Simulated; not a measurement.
GeCl₂ as a 2H monolayer, relaxed with r2SCAN. In-plane lattice: a = 3.741 Å, b = 3.741 Å, γ = 120.0°; thickness between the outer nuclei 3.28 Å. Ge is surrounded by 6 Cl at 2.71 Å; Cl is surrounded by 3 Ge at 2.71 Å.

```
Ge Cl
1.0
     3.74140    0.00000    0.00000
    -1.87070    3.24015    0.00000
     0.00000    0.00000   29.41634
Ge Cl
1 2
Direct
  0.33333 0.66667 0.30595
  0.66667 0.33333 0.36177
  0.66667 0.33333 0.25014
```
The sheet repeats along a and b alone.

3 runs of a PAW code on this cell differ in the functional (and in the settings that go with it). Levels are in eV from each run's valence top; v1 is the last filled band, c1 the first empty one.

Run A, mean stress +0.3 N/m (compression positive):
```
     point     v5     v3     v1    c1    c2    c3
         Γ  -1.88  -1.31  -0.62  5.14  6.08  6.08
         M  -3.92  -1.76  -0.71  4.45  6.22  6.38
         K  -3.74  -2.71  -0.19  4.45  6.83  7.01
K–Γ (0.58)  -2.78  -1.73   0.00  5.18  6.09  6.29
```

Run B, mean stress 0.0 N/m (compression positive):
```
     point     v5     v3     v1    c1    c2    c3
         Γ  -1.72  -1.19  -0.57  3.86  4.57  4.57
         M  -3.62  -1.61  -0.65  3.13  4.81  4.88
         K  -3.43  -2.48  -0.17  3.10  5.36  5.51
K–Γ (0.58)  -2.57  -1.56   0.00  3.80  4.61  4.89
```

Run C, mean stress 0.0 N/m (compression positive):
```
     point     v5     v3     v1    c1    c2    c3
         Γ  -1.82  -1.27  -0.59  4.46  5.22  5.22
         M  -3.79  -1.71  -0.68  3.72  5.45  5.54
         K  -3.60  -2.61  -0.18  3.69  6.03  6.19
K–Γ (0.58)  -2.69  -1.67   0.00  4.41  5.26  5.54
```

**Question.** Match the runs to r2SCAN, r2SCANh, PBE0.

**Answer.** A is PBE0, B is r2SCAN, C is r2SCANh. In order of the gap: r2SCAN 3.10, r2SCANh 3.69, PBE0 4.45 eV.

No spin polarisation and no zero-point or thermal motion; the cell was built from a prototype and may be hypothetical.

The runs are scalar-relativistic, without spin-orbit coupling.

The program warns that its thresholds are loose for a hybrid's stress.

Where an edge lies off the special points, it is a point of the mesh or the k point where a search put PBE's edge or least direct gap, reused for the other functionals, whose own edges may lie a little apart.

The meshes of the hybrids are coarse, so their gaps aren't converged to the digits shown.

Wall times with 3 atoms in the input: PBE band structure, 7.5 s on 2 threads; r2SCAN relaxation, 9.9 s on one NVIDIA H100 GPU, with 2 threads; r2SCAN single point, 12 s on 2 threads; PBE relaxation, 50 s on one NVIDIA H100 GPU, with 2 threads; r2SCANh single point, 50 s on one NVIDIA H100 GPU, with 2 threads; PBE0 single point, 55 s on one NVIDIA H100 GPU, with 2 threads. They ran on 2 threads of AMD EPYC 7R13 (Zen 3), plus one NVIDIA H100 GPU for 4 of the runs. The times give a sense of scale, and aren't a controlled comparison. The hosts were shared, and the program was a development build.
